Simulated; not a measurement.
What DFT gives for YbGeRh

```
Yb Ge Rh
1.0
    -2.14053    3.55458    3.71703
     4.28107    0.00000    0.00000
     2.14053    3.55458   -3.71703
Yb Ge Rh
2 2 2
Direct
  0.20310 0.70310 0.79690
  0.63750 0.63750 0.36250
  0.60820 0.32870 0.95080
  0.04920 0.32870 0.39180
  0.20800 0.99950 0.20900
  0.79100 0.99950 0.79200
```

Level: r2SCAN, no spin polarisation; 500 eV; 5×5×5 Γ-centred mesh; fermi-dirac occupations (width 0.1 eV); the program, fixed geometry.

Question: Describe some of the short contacts.

Answer: Ge–Rh at 2.49 Å: least valence density 0.47 e/Å³ and ELF 0.40 there. Yb–Ge at 3.01 Å: least valence density 0.17 e/Å³ and ELF 0.12 there. Yb–Rh at 3.01 Å: least valence density 0.18 e/Å³ and ELF 0.13 there. These are pseudo-fields; inside the PAW spheres they differ from the all-electron ones.

Question: Which atom feels the largest force, and which way?

Answer: The largest is on Ge3 (and as large on other atoms): 0.34 eV/Å, components (0.00, 0.26, 0.22). It makes 69° with the line to a nearest neighbour, Rh6 at 2.49 Å.

Question: Which element gives electrons and which takes them?

Answer: Bader charges in e: Yb +1.46, Ge -0.45, Rh -1.01. In the mean Yb gives up most and Rh takes most.

Question: Is the cell too large or too small?

Answer: The pressure is -0.2 GPa (compression positive), so with the atoms held at these fractions the cell is close to zero pressure. The principal stresses -1.8, -1.6, 2.9 GPa differ, so its shape would change too.

Question: Is it stable against the elements?

Answer: -0.81 eV an atom against the elements' usual phases (free molecules for gases, crystals otherwise, with no correction for O₂ or N₂), so it is bound against them; other compounds may still compete. Relaxing would lower it.

Question: Is there a gap?

Answer: It is a metal, with about 6.6 states/eV a cell as the mean within 0.25 eV of the Fermi level, mostly Yb f (35 %), Rh d (28 %) and Ge p (19 %).

Origin: a known structure type with other elements, at an estimated volume, so it need not be a known compound. Caveats: no spin polarisation, so a magnetic state may lie lower; the k mesh is coarse if the cell is a metal; f levels without a U or exact exchange are poorly placed.

Run time, from a saved density: 100 s on 1 thread of Intel(R) Xeon(R) 6975P-C (Granite Rapids) (shared host), peak memory 0.9 GiB. The time holds forces, stress, Bader, DOS, bands, ELF.
